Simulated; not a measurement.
The cell below derives from a database structure.

Input and command of a plane-wave DFT calculation:

```yaml
crystal:
  lattice:
    - [4.191089896, 0.0, 0.0]
    - [-2.095544948, 3.6295903195, 0.0]
    - [0.0, 0.0, 4.9931698838]
  atoms:
    - { symbol: Sr, position: [0.6666666667, 0.3333333333, 0.9996209786] }
    - { symbol: Ga, position: [0.3333333333, 0.6666666667, 0.5490713279] }
    - { symbol: Si, position: [0.0, 0.0, 0.4442330266] }
    - { symbol: H, position: [0.3333333333, 0.6666666667, 0.9039746668] }
basis:
  ecutwfc: 420
kpoints:
  mp_grid: { grid: [12, 12, 8] }
hamiltonian:
  xc: pbe
scf:
  occupations: { method: fixed }
output:
  forces: true
  stress: true
  eigenvalues: true
relax:
  adjacent_minimum: "off"
  f_tol: 0.001
  max_steps: 60
  cell: { stress_tol: 0.01 }
```

```bash
dft run input.yaml --threads 1 --pin off --max-ram 2560MiB --backend cpu --events-out ev --progress --plain --runs-dir out
```

Processor: Intel(R) Xeon(R) Processor @ 2.70GHz, 1 thread, on a host shared with other jobs.

Task: How long does it run, and how much memory does it take?

Result: About 2.3 min, peak memory 0.53 GiB. It solves 18 bands at 131 k points (after reduction by symmetry) with about 1463 plane waves (on the last cell), in 37 SCF iterations over 6 ionic steps.
